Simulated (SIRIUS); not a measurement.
**RuN: equation of state with PBE**

Crystal: RuN.

```
CELL_PARAMETERS angstrom
2.98280 0.00000 0.00000
-1.49140 2.58318 0.00000
0.00000 0.00000 2.91107
ATOMIC_POSITIONS crystal
Ru 0.00000 0.00000 0.00000
N 0.66667 0.33333 0.50000
```

The cell comes from a database or a generator and needn't be the stable form of this composition.

| Item | Value |
| --- | --- |
| Program | SIRIUS 7.10.0 |
| Task | equation of state |
| Functional | PBE |
| Potentials or basis | PseudoDojo 0.4.1 PBE standard (scalar relativistic) |
| Cutoff | 1152 eV |
| Density cutoff | 4606 eV |
| k mesh | 10 × 10 × 9 |
| Occupations | fermi-dirac, width 0.05 eV |
| Spin | no spin polarisation |

The equilibrium volume is 10.10 Å³/atom (rough: see the caveat). The bulk modulus at fixed shape and positions is 305 GPa (rough).

Energy against volume, from the lowest point:
```csv
volume (Å³/atom),energy (meV/atom)
10.542,0.00
10.766,19.99
10.991,46.33
11.215,78.22
11.439,114.95
11.664,155.89
11.888,200.47
```

All runs of the series together: 6.4 min on 1 thread of Arm Neoverse V1, on a shared host.

Caveat: the minimum lies near or beyond the end of the volumes run; the cell was scaled at fixed shape and fractional positions, which overstates the stiffness of a crystal with free parameters, most of all of layers and chains.
